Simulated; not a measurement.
A relaxed cell of Mg5CdTe6 is given with its symmetry left out. The cell was found from a structure generator's guess, not taken from experiment.

Computed with DFT PBE, scalar-relativistic, plane waves, PAW. Cutoff 420 eV, Γ-centred mesh, Gaussian smearing, no spin polarisation.

```
Mg Cd Te
1.0
     4.25730    0.00000    0.00000
    -2.12865    3.68693    0.00000
     0.00000    0.00000   20.74188
Mg Cd Te
5 1 6
Direct
  0.00000 0.00000 0.33453
  0.00000 0.00000 0.66547
  0.00000 0.00000 0.83110
  0.00000 0.00000 0.16890
  0.00000 0.00000 0.50000
  0.00000 0.00000 0.00000
  0.33333 0.66667 0.91276
  0.33333 0.66667 0.25188
  0.33333 0.66667 0.58275
  0.66667 0.33333 0.08724
  0.66667 0.33333 0.41725
  0.66667 0.33333 0.74812
```

The zero of energy is the elements' standard structures at the same level; no fitted shifts are applied.

Problem. What space group does it have?

Solution. P-3m1 (No. 164), with Mg and Cd ordered on nickel arsenide sites. Conventional cell: a = 4.257 Å, c = 20.742 Å. Mg on a site of symmetry 3m is surrounded by 6 Te at 3.00 Å and 2 Mg at 3.43–3.44 Å; Mg on a second site of symmetry 3m is surrounded by 6 Te at 2.99–3.00 Å, 1 Mg at 3.44 Å and 1 Cd at 3.50 Å; around Cd lie 6 Te at 3.05 Å and 2 Mg at 3.50 Å; around Te on its first site lie 3 Mg at 2.99 Å and 3 Cd at 3.05 Å; 3 more sites not described.

Problem. What is its formation energy per atom?

Solution. −0.734 eV/atom.

Problem. Is it a metal?

Solution. No, the gap on the 12×12×2 mesh is 0.48 eV.

The last run used a 12×12×2 mesh (in the run's order of axes) for its 12-atom cell and Gaussian smearing of 0.02 eV. These runs have no spin–orbit coupling, which can matter for Te. Kohn–Sham gaps at this level usually fall short of measured ones. The missing spin–orbit coupling can work the other way here. The reference form of Te is held partly by dispersion forces, which this level lacks. Symmetry constrained the relaxation, so the result can be a saddle point. Another cell of Mg5CdTe6 relaxed alike, in P-4m2, lies 77 meV/atom lower, so this cell isn't the stable form at this level.

Wall-clock times with 12 atoms in the input, where recorded: PBE single point, 22 s; PBE cell relaxation (3 runs), 2.3 to 8.9 min each. They ran on one thread of Intel Xeon at 2.5 GHz (Skylake/Cascade Lake). Launch command: `dft run input.yaml --threads 1 --pin off --max-ram 2560MiB --backend cpu --events-out ev --progress --plain --runs-dir out`. The times give a sense of scale, and aren't a controlled comparison. The hosts were shared, so the times are rough. The program was a development build.
